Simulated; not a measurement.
The calculation used DFT PBE, scalar-relativistic, plane waves, PAW. Several structures of LuIn2BrO2 from a search were relaxed, and the powder pattern of one of them was computed from 10° to 70° in 2θ (λ = 1.5406 Å).

Cu Kα1 powder pattern (kinematic, no thermal factors).
| 2θ (°) | relative intensity |
| --- | --- |
| 13.79 | 14 |
| 24.35 | 9 |
| 28.39 | 72 |
| 31.69 | 2 |
| 34.46 | 100 |
| 40.58 | 36 |
| 42.23 | 1 |
| 43.06 | 3 |
| 47.13 | 1 |
| 47.89 | 3 |
| 54.26 | 54 |
| 57.41 | 6 |
| 58.73 | 12 |
| 60.00 | 2 |
| 60.65 | 1 |
| 63.90 | 1 |
| 65.27 | 14 |
| 66.50 | 13 |
| 69.91 | 13 |

**Question.** Which structure gives it?
A.

```
Lu In Br O
1.0
     3.85913    0.00000    0.00000
     0.00000    3.85913    0.00000
     0.00000    0.00000    8.94294
Lu In Br O
1 2 1 2
Direct
  0.50000 0.50000 0.04146
  0.50000 0.50000 0.53373
  0.00000 0.00000 0.28561
  0.00000 0.00000 0.83268
  0.50000 0.00000 0.15326
  0.00000 0.50000 0.15326
```

B.

```
Lu In Br O
1.0
     3.50594    0.00000    0.00000
    -1.75297    3.03624    0.00000
     0.00000    0.00000   11.28675
Lu In Br O
1 2 1 2
Direct
  0.00000 0.00000 0.50000
  0.66667 0.33333 0.21718
  0.33333 0.66667 0.78282
  0.00000 0.00000 0.00000
  0.66667 0.33333 0.59539
  0.33333 0.66667 0.40461
```

C.

```
Lu In Br O
1.0
     1.84291    1.06401   12.69495
    -1.84291    1.06401   12.69495
     0.00000   -2.12801   12.69495
Lu In Br O
1 2 1 2
Cartesian
  0.0000 0.0000 14.5230
  0.0000 0.0000 5.1397
  0.0000 0.0000 23.4271
  0.0000 0.0000 34.1729
  0.0000 0.0000 1.4125
  0.0000 0.0000 16.5370
```

D.

```
Lu In Br O
1.0
     4.44278    0.00000    0.00000
     0.00000    4.44278    0.00000
     0.00000    0.00000    6.41519
Lu In Br O
1 2 1 2
Cartesian
  2.2214 2.2214 0.0000
  0.0000 0.0000 1.6218
  0.0000 0.0000 4.7934
  2.2214 2.2214 3.2076
  0.0000 2.2214 0.0000
  2.2214 0.0000 0.0000
```

**Answer.** D. Its strongest line, at 2θ = 34.46°, has d = λ/(2 sin θ) = 2.601 Å and is the (1 0 2) reflection of the conventional P4/mmm cell with a = 4.443 Å, c = 6.415 Å. The others have their strongest lines at 29.5° (R3m); 30.6° (P4mm); 33.5° (P-3m1). In energy it lies 135 meV/atom above the lowest of those shown.

These are computed cells and needn't be stable.

Timing: 4 of the runs behind this (PBE cell relaxation; inputs of 6 atoms) took 2 to 27 min of wall time each, on one thread of Intel Xeon at 2.7 GHz. Launch command: `dft run input.yaml --threads 1 --pin off --max-ram 2560MiB --backend cpu --events-out ev --progress --plain --runs-dir out`. The hosts were shared, so the times are rough. The program was a development build.
